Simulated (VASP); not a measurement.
**A VASP 6.6.1 relaxation on RbCl**

INCAR

```
LWAVE = .FALSE.
PSTRESS = -30
ISMEAR = -1
NSW = 40
LCHARG = .FALSE.
NELM = 53
ENCUT = 600
PREC = Accurate
IBRION = 2
EDIFFG = -5E-3
NBANDS = 15
LREAL = .FALSE.
LASPH = .TRUE.
ISIF = 3
GGA = 91
IVDW = 12
SIGMA = 0.02
EDIFF = 1E-7
```

KPOINTS

```
KPOINTS created by Atomic Simulation Environment
0
Gamma
6 6 6
0 0 0
```

POSCAR

```
Rb Cl
 1.0000000000000000
     0.0000000000000000    3.3481350697271832    3.3481350697271832
     3.3481350697271832    0.0000000000000000    3.3481350697271832
     3.3481350697271832    3.3481350697271832    0.0000000000000000
 Rb  Cl
   1   1
Cartesian
  0.0000000000000000  0.0000000000000000 -0.0000000000000000
  3.3481350697271832  3.3481350697271832  3.3481350697271832
```

The recommended PBE PAW datasets give the neutral cell 16 valence electrons.

Command

```
mpirun -np 1 vasp_std
```

Standard output (part)

```
POSCAR found type information on POSCAR RbCl
 POSCAR found :  2 types and       2 ions
|     EEEEEEE  RRRRRR   RRRRRR   OOOOOOO  RRRRRR      ###     ###     ###     |
|     E        R     R  R     R  O     O  R     R     ###     ###     ###     |
|     E        R     R  R     R  O     O  R     R     ###     ###     ###     |
|     EEEEE    RRRRRR   RRRRRR   O     O  RRRRRR       #       #       #      |
|     E        R    R   R    R   O     O  R    R      ###     ###     ###     |
|     EEEEEEE  R     R  R     R  OOOOOOO  R     R     ###     ###     ###     |
|     Unsupported xc functional, please specify VDW_S6, VDW_S8, VDW_A1        |
|     and VDW_A2 in the INCAR file.                                           |
|       ---->  I REFUSE TO CONTINUE WITH THIS SICK JOB ... BYE!!! <----       |
```

VASP stopped before the first electronic step.

The run took about 0.9 s on one core of a shared host (Intel Xeon Platinum 8488C).
